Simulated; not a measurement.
An input:

```yaml
crystal:
  lattice:
    - [-2.6699463634, 2.6699463634, 2.6699463634]
    - [2.6699463634, -2.6699463634, 2.6699463634]
    - [2.6699463634, 2.6699463634, -2.6699463634]
  atoms:
    - { symbol: K, position: [0.0, 0.0, 0.0] }
hamiltonian:
  xc: r2scan
  pseudopotentials:
    kind: paw
    paw:
      K: "pseudopotentials/K.paw"
basis:
  ecutwfc: 500
  fft_grid_basis: typed
kpoints:
  mp_grid: { grid: [14, 14, 14], shift: [0, 0, 0] }
magnetization:
  spin_polarized: false
scf:
  occupations: { method: fermi_dirac, width: 0.1 }
```

and its output:

```
Engine: dft, x86_64-unknown-linux-gnu
Pseudopotentials: kind: paw
Pseudopotential: K, paw, valence charge 9, recommended cutoff 500 eV (meta_gga) 
Functional definition: r2SCAN
  parameter k0 = 0.174
  parameter k1 = 0.065
  parameter a1 = 4.9479
  exchange = r2scan_x(k0 = k0, k1 = k1, a1 = a1)
  correlation = r2scan_c
Crystal: 1 atoms, lattice volume = 76.132 Å³
Basis set: ecut = 500 eV, 1961 PW (Γ), exchange–correlation on 144×144×144 points (64 copies of the dense FFT grid, shifted against one another)
Bands: 9, of which v1, the nominal top of the filled ones, is band 5 counted from 1 (4 counted from 0)
Symmetry: 48 space group operations
Space group: Im-3m (ITA 229), of the structure as read, at distance tolerance 4.2e-5 Å
k-points: 104 of 2744
Non-local potential: K, projectors of the file, l = 0: 3, l = 1: 2, l = 2: 2
PAW form: soft (Blöchl's): semilocal exchange-correlation on the pseudo side does not see the compensation charge
PAW frozen core: K, regenerated for the run's functional (the file was generated under x = pbe(κ = 0.804, μ = 0.2195149727645171), c = pbe(β = 0.06672455060314922))
PAW one-centre angular grid: K, 302 points (default); XC on 160 Gauss nodes
Initial density: superposition of atomic densities (neutral atoms: chi_scale 0, normalization atom), corrected by the library's trained network
Initial wavefunctions: pseudopotential atomic-orbital guess
Functional: x = r2scan, c = r2scan; τ floored in thin density (d = 2e-4 eV/Å³)
SCF iter   1: F=—  HF=-1542.490517 eV  |F-HF|=—  |Δ(HF+E_count)|=         —  Δρ=2.21e-3  dr2=1.46e-3  dr2_τ=1.34e-4  ethr=1.77e-3  ⟨swp⟩=5.3  Hψ=6987  notcnv=0
SCF iter   2: F=—  HF=-1542.490371 eV  |F-HF|=—  |Δ(HF+E_count)|=   1.47e-4  Δρ=1.12e-3  dr2=3.95e-4  dr2_τ=1.97e-5  ethr=1.62e-5  ⟨swp⟩=2.5  Hψ=2572  notcnv=0
SCF iter   3: F=—  HF=-1542.490990 eV  |F-HF|=—  |Δ(HF+E_count)|=   6.20e-4  Δρ=2.01e-4  dr2=5.13e-5  dr2_τ=4.82e-6  ethr=4.39e-6  ⟨swp⟩=2.4  Hψ=1383  notcnv=0
SCF iter   4: F=—  HF=-1542.491037 eV  |F-HF|=—  |Δ(HF+E_count)|=   4.69e-5  Δρ=7.01e-5  dr2=7.08e-6  dr2_τ=1.76e-7  ethr=5.70e-7  ⟨swp⟩=2.6  Hψ=1348  notcnv=0
SCF iter   5: F=—  HF=-1542.491039 eV  |F-HF|=—  |Δ(HF+E_count)|=   1.67e-6  Δρ=1.35e-5  dr2=1.19e-7  dr2_τ=1.42e-8  ethr=7.87e-8  ⟨swp⟩=2.5  Hψ=1410  notcnv=0
SCF iter   6: F=-1542.491039 eV  HF=-1542.491039 eV  |F-HF|=3.70e-9  |Δ(HF+E_count)|=   2.22e-7  Δρ=1.40e-6  dr2=1.37e-9  dr2_τ=8.68e-11  ethr=1.11e-9  ⟨swp⟩=2.2  Hψ=1847  notcnv=0
SCF 1 converged in 6 iterations: F = -1542.491039 eV  dr2 = 1.37e-9
SCF converged after 6 iterations
Free energy (F): -1542.491039 eV
Harris-Foulkes:  -1542.491039 eV  (|F-HF|=3.70e-9)
Internal energy: -1542.466801 eV  (E = F + TS)
E sigma→0 (E₀):  -1542.478920 eV
Entropy (-TS):   -0.024239 eV (-24.239 meV/atom)
Fermi energy:    1.673378 eV
--- Per-component energies (eV) ---
  E_band       = -150.800457
  E_kinetic    = 252.179243
  E_local      = -761.548972  (includes V_loc(G=0)·N_el)
  E_nonlocal   = 12.760015
  E_hartree    = 271.901146
  E_xc         = -132.217223
  E_vxc        = -184.008293  (∫ρ·V_xc dr)
  E_paw        = -787.893261  (= ΣΔE_a)
  E_vpaw       = -25.167013  (= ΣTr[D̂ρ^β])
  E_aug_tail   = -0.000002  (compensation charges beyond the density's cutoff)
  E_vtau       = 11.182126  (kinetic-family band-sum trace: ∫τ·v_τ [+ j·A + Jᵃ·Aᵃ] dr)
  E_ewald      = -397.451560
  E_core_change = -0.196185  (= ΣΔE_core)
  E_smearing   = -0.024239  (= −TS)
  E_closure    = 0.000000  (closes the sum)
  Σ components = -1542.491039   (vs F -1542.491039, Δ=0.00e0)
```

Cost: the run behind this took 10 s of wall time on one thread (processor not recorded). The program was a development build.
